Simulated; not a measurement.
Theory: DFT PBE, scalar-relativistic, plane waves, PAW. All cells share a 420 eV cutoff and Γ-centred k meshes spaced about 0.3 Å⁻¹ or finer (0.25 for metals, 2π included). No spin polarisation in the final relaxations.

Temperature and zero-point effects are left out. All come from trial cells, and lower structures may exist.

Task: Order these relaxed structures of HfTa2N4 by energy, lowest first, with the energy over the lowest of them.
A.

```xyz
7
Lattice="5.8071 -1.5635 0.0000 5.8071 1.5635 0.0000 -2.3887 0.0000 4.7511" Properties=species:S:1:pos:R:3 pbc="T T T"
Hf    0.0000    0.0000    0.0000
Ta    2.5814    0.0000    1.3293
Ta    6.6441    0.0000    3.4218
N     8.7533    0.0000    2.6099
N     4.1863    0.0000    0.0051
N     0.4722    0.0000    2.1411
N     5.0392    0.0000    4.7460
```

B.

```xyz
14
Lattice="0.0000 4.4460 4.4460 4.4460 0.0000 4.4460 4.4460 4.4460 0.0000" Properties=species:S:1:pos:R:3 pbc="T T T"
Hf    4.4460    4.4460    4.4460
Hf    6.6691    6.6691    6.6691
Ta    3.3345    3.3345    1.1115
Ta    1.1115    1.1115    1.1115
Ta    1.1115    3.3345    3.3345
Ta    3.3345    1.1115    3.3345
N     5.6328    3.2593    5.6328
N     3.2593    5.6328    5.6328
N     5.6328    5.6328    3.2593
N     3.2593    3.2593    3.2593
N     7.8558    5.4823    5.4823
N     5.4823    7.8558    5.4823
N     5.4823    5.4823    7.8558
N     7.8558    7.8558    7.8558
```

C.

```xyz
7
Lattice="3.1074 -4.2609 0.0000 3.1074 4.2609 0.0000 0.0000 0.0000 3.1511" Properties=species:S:1:pos:R:3 pbc="T T T"
Hf    0.0000    0.0000    0.0000
Ta    1.5537    2.1305    1.5755
Ta    1.5537   -2.1305    1.5755
N     1.4790    0.0000    1.5755
N     4.7358    0.0000    1.5755
N     3.1074   -2.0899    0.0000
N     3.1074    2.0899    0.0000
```

D.

```xyz
14
Lattice="-3.3634 3.3634 3.6696 3.3634 -3.3634 3.6696 3.3634 3.3634 -3.6696" Properties=species:S:1:pos:R:3 pbc="T T T"
Hf    0.0000    0.0000    0.0000
Hf    0.0000    3.3634    1.8348
Ta    0.0000    1.6817    4.5870
Ta    3.3634    1.6817    0.9174
Ta    1.6817    3.3634   -0.9174
Ta    1.6817    0.0000    2.7522
N     0.0000    1.3502    2.4916
N     3.3634    1.3502    3.0127
N     4.7136    0.0000    0.6568
N     2.0132    0.0000    0.6568
N     3.3634   -1.3502    3.0127
N     3.3634    2.0132   -1.1780
N     2.0132    3.3634    1.1780
N     1.3502    0.0000    4.8475
```

Result: B (0 meV/atom), A (11 meV/atom), C (32 meV/atom), D (56 meV/atom). Forms: B spinel type, Fd-3m; A C2/m; C Cmmm; D I4_1/amd. Counting N atoms around Hf and Ta (those within 1.25 times the shortest such distance or 1.15 times the sum of covalent radii): B has Hf 4, Ta 6; A has Hf 6, Ta 6; C has Hf 6, Ta 6; D has Hf 4, Ta 6.

For metals, differences of a few meV/atom aren't resolved. Spin–orbit coupling, which can matter for Hf and Ta, is left out. With atoms moved at random, Fd-3m came back. Without a clear test, and held by symmetry: C2/m, Cmmm and I4_1/amd. Some types were kept out of the candidates beforehand, so the set may lack a known form.

Timing: 8 of the runs behind this (PBE cell relaxation; inputs of 7 to 14 atoms) took 22 s to 4.8 min of wall time each (median 1.7 min), on one thread of Arm Neoverse V1. Launch command: `dft run input.yaml --threads 1 --pin off --max-ram 2560MiB --backend cpu --events-out ev --progress --plain --runs-dir out`. The hosts were shared, so the times are rough. The program was a development build.
